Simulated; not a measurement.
# Thickness series of a Ag/MgO/Au junction

Wanted: T(E), the conductance and its decay constant for Ag/MgO/Au. The lower electrode is Ag fcc(001), the upper one Au fcc(001); the barrier is MgO rock salt(001) (non-polar). In the first transport cell, after relaxation, the nearest pair of electrode and barrier is Ag–O at 2.54 Å, along the normal, at the lower face and Au–Mg at 3.16 Å, along the normal, at the upper one. All share a net of side 3.005 Å, which strains the lower electrode by +2.4 %, the upper one by +2.2 % and the barrier by +0.0 %, against typed lattice constants near PBE's. The first steps treat the bulk electrodes alone.

Program: an electronic-structure code. Level of theory: PBE DFT, plane waves, PAW files, in the first sound run; inputs show where later runs differ. Results are calculated unless marked as measured.

## (1) Set-up

It takes space group I4/mmm (No. 139, tetragonal). Conventional cell: a = 3.005 Å, b = 3.005 Å, c = 4.080 Å, α = 90.00°, β = 90.00°, γ = 90.00°. Nearest to Ag lie 12 Ag at 2.95 to 3.00 Å.

Structure file:

```cif
data_structure
_symmetry_space_group_name_H-M 'P 1'
_symmetry_Int_Tables_number 1
_cell_length_a 3.0050
_cell_length_b 3.0050
_cell_length_c 4.0802
_cell_angle_alpha 90.000
_cell_angle_beta 90.000
_cell_angle_gamma 90.000
_cell_volume 36.84
loop_
_atom_site_label
_atom_site_type_symbol
_atom_site_fract_x
_atom_site_fract_y
_atom_site_fract_z
_atom_site_occupancy
Ag1 Ag 0.00000 0.00000 0.00000 1
Ag2 Ag 0.50000 0.50000 0.50000 1
```

## (2) Layer spacing of the electrode, electrode Ag fcc(001)

The electrode is held to the junction's net and relaxed along the normal; its spacing is used for the ideal lead layers.

input.yaml reads:

```yaml
crystal:
  lattice:
    - [3.005, 0.0, 0.0]
    - [0.0, 3.005, 0.0]
    - [0.0, 0.0, 4.0802017715]
  atoms:
    - { symbol: Ag, position: [0.0, 0.0, 0.0] }
    - { symbol: Ag, position: [0.5, 0.5, 0.5] }
kpoints:
  mp_grid: { grid: [12, 12, 8] }
scf:
  occupations: { method: fermi_dirac, width: 0.1 }
  max_iter: 150
hamiltonian:
  xc: pbe
relax:
  f_tol: 0.01
  max_steps: 40
  cell: { fix: [a, b, angles] }
```

Run with:

```
$ dft run input.yaml --threads 4 --pin off --max-ram 12288MiB --backend cpu --events-out ev --progress --plain --runs-dir out
```

Numbers of over 12 decimals in the logs are rounded to 6 here.

What it wrote:

```text
Engine: dft, x86_64-unknown-linux-gnu
Pseudopotentials: kind: paw
Pseudopotential: Ag, paw, valence charge 19, recommended cutoff 420 eV (normal), Ag.paw
Functional definition: PBE
  parameter kappa = 0.804
  parameter beta = 0.066725
  exchange = pbe_x(kappa = kappa, mu = beta*pi^2/3)
  correlation = pbe_c(beta = beta)
Crystal: 2 atoms, lattice volume = 36.844 Å³
Basis set: ecut = 420 eV, 709 PW (Γ), exchange–correlation on 48×48×60 points (8 copies of the dense FFT grid, shifted against one another)
Bands: 23, of which v1, the nominal top of the filled ones, is band 19 counted from 1 (18 counted from 0)
Symmetry: 32 space group operations
Space group: I4/mmm (ITA 139), of the structure as read, at distance tolerance 3.3e-5 Å
k-points: 140 of 1152
Non-local potential: Ag, projectors of the file, l = 0: 3, l = 1: 2, l = 2: 2, l = 3: 1
PAW form: soft (Blöchl's): semilocal exchange-correlation on the pseudo side does not see the compensation charge
PAW one-centre angular grid: Ag, 590 points (default); XC on 64 Gauss nodes
Initial density: superposition of atomic densities (neutral atoms: chi_scale 0, normalization atom), corrected by the library's trained network
Initial wavefunctions: pseudopotential atomic-orbital guess
Functional: x = pbe(κ = 0.804, μ = 0.219515), c = pbe(β = 0.066725)
SCF iter   1: F=—  HF=-15181.104374 eV  |F-HF|=—  |Δ(HF+E_count)|=         —  Δρ=9.03e-4  dr2=9.95e-5  ethr=1.77e-3  ⟨swp⟩=4.6  Hψ=11776  notcnv=0
preconditioner: auto → Kerker (q_TF=auto, 2.742 Å⁻¹)  [metal: Δε(μ)=0.100 eV  Ē_g=10.669 eV  σ=0.100 eV  W_gap=0.24  n_scr=14 (ndim 8)  ℏωp=28.7 eV  f_vac=0.000  D(μ)=0.51/eV (n_scr^D=2)]
SCF iter   2: F=—  HF=-15181.105069 eV  |F-HF|=—  |Δ(HF+E_count)|=   6.96e-4  Δρ=4.50e-4  dr2=1.46e-5  ethr=2.62e-7  ⟨swp⟩=2.6  Hψ=7423  notcnv=0
SCF iter   3: F=—  HF=-15181.105131 eV  |F-HF|=—  |Δ(HF+E_count)|=   6.18e-5  Δρ=1.32e-4  dr2=1.38e-6  ethr=3.83e-8  ⟨swp⟩=2.0  Hψ=4765  notcnv=0
iter 4 did not close the SCF: its close was put off for the readings that it lacked (scf_convergence_deferred on its scf_iter line)
SCF iter   4: F=-15181.105138 eV  HF=-15181.105138 eV  |F-HF|=5.58e-8  |Δ(HF+E_count)|=   6.71e-6  Δρ=1.61e-5  dr2=4.56e-8  ethr=3.64e-9  ⟨swp⟩=2.0  Hψ=4790  notcnv=0
iter 5 did not close the SCF: its close was put off for the readings that it lacked (scf_convergence_deferred on its scf_iter line)
SCF iter   5: F=-15181.105138 eV  HF=-15181.105138 eV  |F-HF|=1.95e-10  |Δ(HF+E_count)|=   6.25e-8  Δρ=3.05e-6  dr2=3.33e-9  ethr=1.20e-10  ⟨swp⟩=2.2  Hψ=5104  notcnv=0
SCF iter   6: F=-15181.105138 eV  HF=-15181.105138 eV  |F-HF|=3.82e-11  |Δ(HF+E_count)|=  8.79e-10  Δρ=6.17e-7  dr2=1.26e-10  ethr=8.76e-12  ⟨swp⟩=1.5  Hψ=8463  notcnv=0
SCF 1 converged in 6 iterations: F = -15181.105138 eV  dr2 = 1.26e-10
  greatest PAW one-centre occupation: 1.000 electrons in one spin orbital (limit 2), on the Ag atom at site 1 (counted from 0), in its partial waves of l = 0
relax step   1: F+E_penalty+E_count = -15181.10513807 eV  Δ(F+E_penalty+E_count) = +0.000e0 eV  max|allowed force component| = 2.007e-29 eV/Å  Δτ_max = 0.0000 Å  P = -2.662 GPa  Ω = 36.844 Å³  fix = [a, b, alpha, beta, gamma]  reactions: a -2.869, b -2.869 GPa  (6 SCF iters, dr2 threshold 1.00e-7 eV, accepted)
Crystal: 2 atoms, lattice volume = 36.019 Å³
Basis set: ecut = 420 eV, 693 PW (Γ), exchange–correlation on 48×48×60 points (8 copies of the dense FFT grid, shifted against one another)
Initial density: handed on by an earlier stage of this run
Initial wavefunctions: those handed on with the density
iter 1 solved again at ethr=5.59e-6 eV; its pass at ethr=3.10e-3 eV (dr2=2.13e-3 eV) is discarded
SCF iter   1: F=—  HF=-15181.112054 eV  |F-HF|=—  |Δ(HF+E_count)|=         —  Δρ=2.27e-3  dr2=2.02e-3  ethr=5.59e-6  ⟨swp⟩=1.1  Hψ=16375  notcnv=0
preconditioner: auto → Kerker (q_TF=auto, 2.753 Å⁻¹)  [metal: Δε(μ)=0.147 eV  Ē_g=10.812 eV  σ=0.100 eV  W_gap=0.33  n_scr=14 (ndim 8)  ℏωp=29.0 eV  f_vac=0.000  D(μ)=0.48/eV (n_scr^D=0)]
SCF iter   2: F=—  HF=-15181.111565 eV  |F-HF|=—  |Δ(HF+E_count)|=   4.90e-4  Δρ=9.24e-4  dr2=2.90e-4  ethr=5.32e-6  ⟨swp⟩=2.7  Hψ=4918  notcnv=0
SCF iter   3: F=—  HF=-15181.111499 eV  |F-HF|=—  |Δ(HF+E_count)|=   6.56e-5  Δρ=3.97e-4  dr2=4.18e-5  ethr=7.63e-7  ⟨swp⟩=1.8  Hψ=3946  notcnv=0
SCF iter   4: F=—  HF=-15181.111483 eV  |F-HF|=—  |Δ(HF+E_count)|=   1.65e-5  Δρ=6.87e-5  dr2=9.68e-7  ethr=1.10e-7  ⟨swp⟩=2.6  Hψ=5852  notcnv=0
SCF iter   5: F=-15181.111483 eV  HF=-15181.111483 eV  |F-HF|=1.49e-8  |Δ(HF+E_count)|=   4.96e-7  Δρ=1.73e-5  dr2=9.02e-8  ethr=5.26e-10  ⟨swp⟩=4.0  Hψ=10600  notcnv=0
SCF 2 converged in 5 iterations: F = -15181.111483 eV  dr2 = 9.02e-8
relax step   2: F+E_penalty+E_count = -15181.11148316 eV  Δ(F+E_penalty+E_count) = -6.345e-3 eV  max|allowed force component| = 1.893e-29 eV/Å  Δτ_max = 0.0000 Å  P = -0.797 GPa  Ω = 36.019 Å³  energy of the carried Pulay correction = +3.250e-4 eV  fix = [a, b, alpha, beta, gamma]  reactions: a -1.175, b -1.175 GPa  (5 SCF iters, dr2 threshold 2.00e-7 eV, accepted)
Basis set: ecut = 420 eV, 693 PW (Γ), exchange–correlation on 48×48×54 points (8 copies of the dense FFT grid, shifted against one another)
Initial wavefunctions: pseudopotential atomic-orbital guess (no wavefunctions were taken with the density)
iter 1 solved again at ethr=1.77e-9 eV; its pass at ethr=3.10e-3 eV (dr2=6.72e-7 eV) is discarded
SCF iter   1: F=—  HF=-15181.111134 eV  |F-HF|=—  |Δ(HF+E_count)|=         —  Δρ=7.46e-5  dr2=3.51e-7  ethr=1.77e-9  ⟨swp⟩=4.1  Hψ=22056  notcnv=0
preconditioner: auto → Kerker (q_TF=auto, 2.753 Å⁻¹)  [metal: Δε(μ)=0.143 eV  Ē_g=10.830 eV  σ=0.100 eV  W_gap=0.32  n_scr=14 (ndim 8)  ℏωp=29.0 eV  f_vac=0.000  D(μ)=0.48/eV (n_scr^D=0)]
SCF iter   2: F=—  HF=-15181.111132 eV  |F-HF|=—  |Δ(HF+E_count)|=   1.49e-6  Δρ=3.96e-5  dr2=1.31e-7  ethr=9.23e-10  ⟨swp⟩=2.0  Hψ=5886  notcnv=0
SCF iter   3: F=—  HF=-15181.111132 eV  |F-HF|=—  |Δ(HF+E_count)|=   1.38e-7  Δρ=6.93e-6  dr2=8.18e-9  ethr=3.45e-10  ⟨swp⟩=2.0  Hψ=4619  notcnv=0
SCF iter   4: F=—  HF=-15181.111132 eV  |F-HF|=—  |Δ(HF+E_count)|=   3.44e-9  Δρ=2.34e-6  dr2=1.69e-9  ethr=2.15e-11  ⟨swp⟩=2.8  Hψ=6106  notcnv=0
SCF iter   5: F=—  HF=-15181.111132 eV  |F-HF|=—  |Δ(HF+E_count)|=  6.98e-10  Δρ=4.86e-7  dr2=7.07e-11  ethr=4.46e-12  ⟨swp⟩=2.4  Hψ=4564  notcnv=0
SCF iter   6: F=-15181.111132 eV  HF=-15181.111132 eV  |F-HF|=1.82e-12  |Δ(HF+E_count)|=  1.82e-11  Δρ=8.19e-8  dr2=1.48e-12  ethr=1.00e-12  ⟨swp⟩=5.0  Hψ=13187  notcnv=0
SCF 3 converged in 6 iterations: F = -15181.111132 eV  dr2 = 1.48e-12
relax step   3: F+E_penalty+E_count = -15181.11113227 eV  Δ(F+E_penalty+E_count) = +3.509e-4 eV  max|allowed force component| = 8.283e-30 eV/Å  Δτ_max = 0.0000 Å  P = -0.792 GPa  Ω = 36.019 Å³  fix = [a, b, alpha, beta, gamma]  reactions: a -1.171, b -1.171 GPa  stress off target by 3.41e-2 GPa on what of the cell is left free  SCF on the basis re-selected at this cell (its energy is not comparable with the rows above)  (6 SCF iters)
basis re-selected at this cell: Δ(F+E_penalty+E_count) = +3.509e-4 eV, ΔP = +0.005 GPa vs the last step (what re-selecting the basis moved, of the pressure what is left beyond the Pulay correction that the steps carried, after the strain that the cell walked since its last selection, with what the two solves' SCF thresholds leave and, on support functions, any second-order correction that the steps lacked; it is no measure of the basis error at this ecutwfc). The dense FFT grid was sized anew with the basis: this SCF ran on 24×24×27 points, the steps before it on 24×24×30, so part of this shift can come from that change (see relax.cell in the input reference). [rest of the remark cut]
SCF converged after 6 iterations
Free energy (F): -15181.111132 eV
Harris-Foulkes:  -15181.111132 eV  (|F-HF|=1.82e-12)
Internal energy: -15181.094983 eV  (E = F + TS)
E sigma→0 (E₀):  -15181.103057 eV
Entropy (-TS):   -0.016150 eV (-8.075 meV/atom)
Fermi energy:    16.199173 eV
--- Per-component energies (eV) ---
  E_band       = -508.267693
  E_kinetic    = 1053.735740
  E_local      = -4557.945138  (includes V_loc(G=0)·N_el)
  E_nonlocal   = 160.149620
  E_hartree    = 2064.059978
  E_xc         = -369.303219
  E_vxc        = -469.194908  (∫ρ·V_xc dr)
  E_paw        = -7804.083976  (= ΣΔE_a)
  E_vpaw       = -823.133653  (= ΣTr[D̂ρ^β])
  E_aug_tail   = 0.000632  (compensation charges beyond the density's cutoff)
  E_ewald      = -5727.708621
  E_smearing   = -0.016150  (= −TS)
  E_closure    = -0.000000  (closes the sum)
  Σ components = -15181.111132   (vs F -15181.111132, Δ=0.00e0)
--- Forces (eV/Å), atoms counted from 1 ---
  atom   1  Ag     0.00000000     0.00000000     0.00000000
  atom   2  Ag     0.00000000     0.00000000     0.00000000
  max |Σ_I F_I| component: 9.55e-29 eV/Å
--- Stress (GPa, compression-positive) ---
       -1.170974      -0.000000       0.000000
       -0.000000      -1.170974       0.000000
        0.000000       0.000000      -0.034135
  P = ⅓ Tr σ = -0.7920 GPa (-7.920 kbar)
--- Relaxed structure (2 steps of the walk, 2 accepted, 1 SCFs on fresh bases) ---
  F+E_penalty+E_count = -15181.11113227 eV   max|allowed force component| = 8.283e-30 eV/Å   (the final SCF, on the basis selected at the relaxed cell)
  cell:  # Å, volume = 36.0189 Å³
    - [3.005, 0, 0]
    - [0, 3.005, 0]
    - [0, 0, 3.988796]
  atoms:
    - { symbol: Ag, position: [0.0, 0.0, 0.0] }
    - { symbol: Ag, position: [0.500000, 0.500000, 0.5] }
```

Elapsed: 4 s, on 4 threads of AMD EPYC 7R43, shared host; peak memory 0.47 GiB; 11 s of CPU time.

Relaxation path:

```csv
step,energy less that of the first step (eV),largest force component (eV/Å),pressure (GPa),volume (Å³)
1,0.0000,0.0000,-2.66,36.84
2,-0.0063,0.0000,-0.80,36.02
3*,-0.0060,0.0000,-0.79,36.02
```

Relaxation steps marked * repeat the geometry before them on a plane-wave basis chosen anew for their cell, so energy and pressure can jump there.

Forces are held to the 32 operations that the run works with; a distortion that breaks them can't arise in this run.

```csv
"conventional cell, symmetrised",before,after,change
a (Å),3.005,3.005,+0.0 %
b (Å),3.005,3.005,+0.0 %
c (Å),4.080,3.989,-2.2 %
volume (Å³/atom),18.42,18.01,-2.2 %
```

The relaxed structure:

```cif
data_structure
_symmetry_space_group_name_H-M 'P 1'
_symmetry_Int_Tables_number 1
_cell_length_a 3.0050
_cell_length_b 3.0050
_cell_length_c 3.9888
_cell_angle_alpha 90.000
_cell_angle_beta 90.000
_cell_angle_gamma 90.000
_cell_volume 36.02
loop_
_atom_site_label
_atom_site_type_symbol
_atom_site_fract_x
_atom_site_fract_y
_atom_site_fract_z
_atom_site_occupancy
Ag1 Ag 0.00000 0.00000 0.00000 1
Ag2 Ag 0.50000 0.50000 0.50000 1
```

This step gave:

| Quantity | Value |
| --- | --- |
| free energy | -15181.1111 eV |
| Fermi energy | 16.20 eV |
| pressure | -0.7920 GPa |

## (3) Layer spacing of the electrode, electrode Au fcc(001)

System of this step: Au. The structure is tetragonal, space group I4/mmm (No. 139). The conventional cell has a = 3.005 Å, b = 3.005 Å, c = 4.097 Å, α = 90.00°, β = 90.00°, γ = 90.00°. Nearest to Au lie 12 Au at 2.95 to 3.00 Å.

The electrode is held to the junction's net and relaxed along the normal; its spacing is used for the ideal lead layers.

input.yaml, the sections that differ from step 2:

```yaml
crystal:
  lattice:
    - [3.005, 0.0, 0.0]
    - [0.0, 3.005, 0.0]
    - [0.0, 0.0, 4.0972017715]
  atoms:
    - { symbol: Au, position: [0.0, 0.0, 0.0] }
    - { symbol: Au, position: [0.5, 0.5, 0.5] }
# kpoints, scf, hamiltonian, relax: as in step 2
```

What it wrote:

```text
[...]
Crystal: 2 atoms, lattice volume = 36.998 Å³
Basis set: ecut = 420 eV, 709 PW (Γ), exchange–correlation on 48×48×60 points (8 copies of the dense FFT grid, shifted against one another)
Bands: 23, of which v1, the nominal top of the filled ones, is band 19 counted from 1 (18 counted from 0)
Symmetry: 32 space group operations
[...]
k-points: 140 of 1152
[...]
SCF iter   1: F=—  HF=-26298.651205 eV  |F-HF|=—  |Δ(HF+E_count)|=         —  Δρ=1.51e-3  dr2=1.46e-4  ethr=1.77e-3  ⟨swp⟩=4.7  Hψ=11919  notcnv=0
[...]
SCF iter   6: F=-26298.652631 eV  HF=-26298.652631 eV  |F-HF|=2.15e-10  |Δ(HF+E_count)|=   4.22e-9  Δρ=8.88e-7  dr2=1.08e-10  ethr=2.26e-11  ⟨swp⟩=2.0  Hψ=9600  notcnv=0
SCF 1 converged in 6 iterations: F = -26298.652631 eV  dr2 = 1.08e-10
[...]
relax step   1: F+E_penalty+E_count = -26298.65263128 eV  Δ(F+E_penalty+E_count) = +0.000e0 eV  max|allowed force component| = 7.060e-29 eV/Å  Δτ_max = 0.0000 Å  P = -3.672 GPa  Ω = 36.998 Å³  fix = [a, b, alpha, beta, gamma]  reactions: a -3.623, b -3.623 GPa  (6 SCF iters, dr2 threshold 1.00e-7 eV, accepted)
Crystal: 2 atoms, lattice volume = 35.606 Å³
Basis set: ecut = 420 eV, 669 PW (Γ), exchange–correlation on 48×48×60 points (8 copies of the dense FFT grid, shifted against one another)
[...]
SCF iter   5: F=-26298.661306 eV  HF=-26298.661306 eV  |F-HF|=2.61e-8  |Δ(HF+E_count)|=   5.39e-7  Δρ=1.70e-5  dr2=9.98e-8  ethr=5.26e-10  ⟨swp⟩=4.0  Hψ=10744  notcnv=0
SCF 2 converged in 5 iterations: F = -26298.661306 eV  dr2 = 9.98e-8
relax step   2: F+E_penalty+E_count = -26298.66130574 eV  Δ(F+E_penalty+E_count) = -8.674e-3 eV  max|allowed force component| = 6.705e-30 eV/Å  Δτ_max = 0.0000 Å  P = +1.473 GPa  Ω = 35.606 Å³  energy of the carried Pulay correction = +4.483e-4 eV  fix = [a, b, alpha, beta, gamma]  reactions: a +1.137, b +1.137 GPa  (5 SCF iters, dr2 threshold 2.00e-7 eV, accepted)
Crystal: 2 atoms, lattice volume = 36.111 Å³
Basis set: ecut = 420 eV, 693 PW (Γ), exchange–correlation on 48×48×60 points (8 copies of the dense FFT grid, shifted against one another)
[...]
SCF iter   4: F=-26298.664181 eV  HF=-26298.664181 eV  |F-HF|=6.46e-8  |Δ(HF+E_count)|=   8.58e-7  Δρ=2.57e-5  dr2=1.24e-7  ethr=5.26e-10  ⟨swp⟩=3.0  Hψ=13457  notcnv=0
SCF 3 converged in 4 iterations: F = -26298.664181 eV  dr2 = 1.24e-7
relax step   3: F+E_penalty+E_count = -26298.66418108 eV  Δ(F+E_penalty+E_count) = -2.875e-3 eV  max|allowed force component| = 8.480e-30 eV/Å  Δτ_max = 0.0000 Å  P = -0.565 GPa  Ω = 36.111 Å³  energy of the carried Pulay correction = +2.837e-4 eV  fix = [a, b, alpha, beta, gamma]  reactions: a -0.754, b -0.754 GPa  (4 SCF iters, dr2 threshold 2.00e-7 eV, accepted)
[...]
relax step   4: F+E_penalty+E_count = -26298.66421862 eV  Δ(F+E_penalty+E_count) = -3.754e-5 eV  max|allowed force component| = 2.130e-29 eV/Å  Δτ_max = 0.0000 Å  P = -0.407 GPa  Ω = 36.070 Å³  energy of the carried Pulay correction = +2.970e-4 eV  fix = [a, b, alpha, beta, gamma]  reactions: a -0.608, b -0.608 GPa  (3 SCF iters, dr2 threshold 8.62e-8 eV, accepted)
Basis set: ecut = 420 eV, 693 PW (Γ), exchange–correlation on 48×48×54 points (8 copies of the dense FFT grid, shifted against one another)
[...]
SCF iter   5: F=-26298.663899 eV  HF=-26298.663899 eV  |F-HF|=1.82e-11  |Δ(HF+E_count)|=  6.18e-11  Δρ=9.24e-8  dr2=2.61e-12  ethr=1.00e-12  ⟨swp⟩=5.0  Hψ=13290  notcnv=0
SCF 5 converged in 5 iterations: F = -26298.663899 eV  dr2 = 2.61e-12
relax step   5: F+E_penalty+E_count = -26298.66389859 eV  Δ(F+E_penalty+E_count) = +3.200e-4 eV  max|allowed force component| = 2.445e-29 eV/Å  Δτ_max = 0.0000 Å  P = -0.403 GPa  Ω = 36.070 Å³  fix = [a, b, alpha, beta, gamma]  reactions: a -0.605, b -0.605 GPa  stress off target by 6.67e-4 GPa on what of the cell is left free  SCF on the basis re-selected at this cell (its energy is not comparable with the rows above)  (5 SCF iters)
[...]
SCF converged after 5 iterations
Free energy (F): -26298.663899 eV
[...]
Internal energy: -26298.648380 eV  (E = F + TS)
E sigma→0 (E₀):  -26298.656139 eV
Entropy (-TS):   -0.015519 eV (-7.759 meV/atom)
Fermi energy:    19.119867 eV
[...]
--- Stress (GPa, compression-positive) ---
       -0.604556      -0.000000       0.000000
       -0.000000      -0.604556       0.000000
        0.000000       0.000000       0.000667
  P = ⅓ Tr σ = -0.4028 GPa (-4.028 kbar)
--- Relaxed structure (4 steps of the walk, 4 accepted, 1 SCFs on fresh bases) ---
[...]
cell:  # Å, volume = 36.0702 Å³
    - [3.005, 0, 0]
    - [0, 3.005, 0]
    - [0, 0, 3.994472]
  atoms:
    - { symbol: Au, position: [0.0, 0.0, 0.0] }
    - { symbol: Au, position: [0.500000, 0.500000, 0.5] }
```

Elapsed: 4.1 s, on 4 threads; peak memory 0.47 GiB.

Relaxation path:

```csv
step,energy less that of the first step (eV),largest force component (eV/Å),pressure (GPa),volume (Å³)
1,0.0000,0.0000,-3.67,37.00
2,-0.0087,0.0000,1.47,35.61
3,-0.0115,0.0000,-0.56,36.11
4,-0.0116,0.0000,-0.41,36.07
5*,-0.0113,0.0000,-0.40,36.07
```

Relaxation steps marked * repeat the geometry before them on a plane-wave basis chosen anew for their cell, so energy and pressure can jump there.

Forces are held to the 32 operations that the run works with; a distortion that breaks them can't arise in this run.

```csv
"conventional cell, symmetrised",before,after,change
a (Å),3.005,3.005,+0.0 %
b (Å),3.005,3.005,+0.0 %
c (Å),4.097,3.994,-2.5 %
volume (Å³/atom),18.50,18.04,-2.5 %
```

The relaxed structure:

```xyz
2
Lattice="3.0050 0.0000 0.0000 0.0000 3.0050 0.0000 0.0000 0.0000 3.9945" Properties=species:S:1:pos:R:3 pbc="T T T"
Au    0.0000    0.0000    0.0000
Au    1.5025    1.5025    1.9972
```

Numbers from this step:

- free energy: -26298.6639 eV
- Fermi energy: 19.12 eV
- pressure: -0.4028 GPa

(Continued in part 2 of 6.)

[Logs are printed without paths, hosts, clocks, repeated set-up lines and the standing remarks that a program may print on its own settings, such as how far it seeks lower states.]

[Hosts, paths, dates, database ids (printed as entryN), source tags and the programs' standing remarks are cut or masked in the printed files.]
